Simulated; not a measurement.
Structure search: one Ge₂Cl candidate

These are results of DFT PBE, scalar-relativistic, plane waves, PAW, not measurements. Cutoff 420 eV, Gaussian smearing, Γ-centred meshes. Cell and atoms relax first on a coarse mesh, the cell is then made exact in the group found at 0.06 to 0.08 Å, and last on a converged mesh; the steps can't lower the symmetry of their start. No spin polarisation.

This trial cell of Ge₂Cl was written down by chemical analogy (R-3m, No. 166). Its size is a guess.

```
Ge Cl
1.0
     2.00000    1.15470   11.20000
    -2.00000    1.15470   11.20000
     0.00000   -2.30940   11.20000
Ge Cl
4 2
Direct
  0.27200 0.27200 0.27200
  0.72800 0.72800 0.72800
  0.03650 0.03650 0.03650
  0.96350 0.96350 0.96350
  0.20800 0.20800 0.20800
  0.79200 0.79200 0.79200
```

Formation energies are uncorrected and refer to the elements' standard structures at the same level (Cl₂ as a molecule).

Q: Which structure results?

A: The symmetry stays R-3m (No. 166). The volume per atom grows by 12.2 %, from 25.9 to 29.0 Å³. The shortest distance goes from 2.15 Å (Ge–Cl) to 2.18 Å (Ge–Cl). Conventional cell: a = 4.127 Å, c = 35.418 Å. Ge on its first site is surrounded by 1 Cl at 2.18 Å and 3 Ge at 2.51 Å; Ge on its second site is surrounded by 4 Ge at 2.49–2.51 Å; Cl is surrounded by 1 Ge at 2.18 Å.

```cif
data_structure
_symmetry_space_group_name_H-M 'R-3m:H'
_symmetry_Int_Tables_number 166
_cell_length_a 4.1265
_cell_length_b 4.1265
_cell_length_c 35.4183
_cell_angle_alpha 90.000
_cell_angle_beta 90.000
_cell_angle_gamma 120.000
_cell_volume 522.31
loop_
_atom_site_label
_atom_site_type_symbol
_atom_site_symmetry_multiplicity
_atom_site_Wyckoff_symbol
_atom_site_fract_x
_atom_site_fract_y
_atom_site_fract_z
_atom_site_occupancy
Ge1 Ge 6 c 0.33333 0.66667 0.94288 1
Ge2 Ge 6 c 0.33333 0.66667 0.70183 1
Cl1 Cl 6 c 0.33333 0.66667 0.88136 1
```

Q: Give its energy and gap.

A: The formation energy is −0.38 eV/atom and the gap on the 12×12×12 mesh of the 6-atom cell is 0.02 eV by band count, less than the smearing, so the run treats it as a metal.

Whether it is stable depends on the other phases of the system, which aren't compared here.

The last run used Gaussian smearing of 0.10 eV. Weakly bound directions are ill-defined at this level, which has no dispersion term. Symmetry constrained the relaxation, so the result can be a saddle point. Small gaps are read on the mesh alone, and bands can cross between its points.

Timing: of two of the runs behind this (PBE cell relaxation; inputs of 6 atoms), the shorter needed 1.9 min of wall time and the longer 18 min, on one thread of Intel Xeon at 2.5 GHz (Skylake/Cascade Lake). Launch command: `dft run input.yaml --threads 1 --pin off --max-ram 2560MiB --backend cpu --events-out ev --progress --plain --runs-dir out`. The hosts were shared with other jobs. The program was a development build.
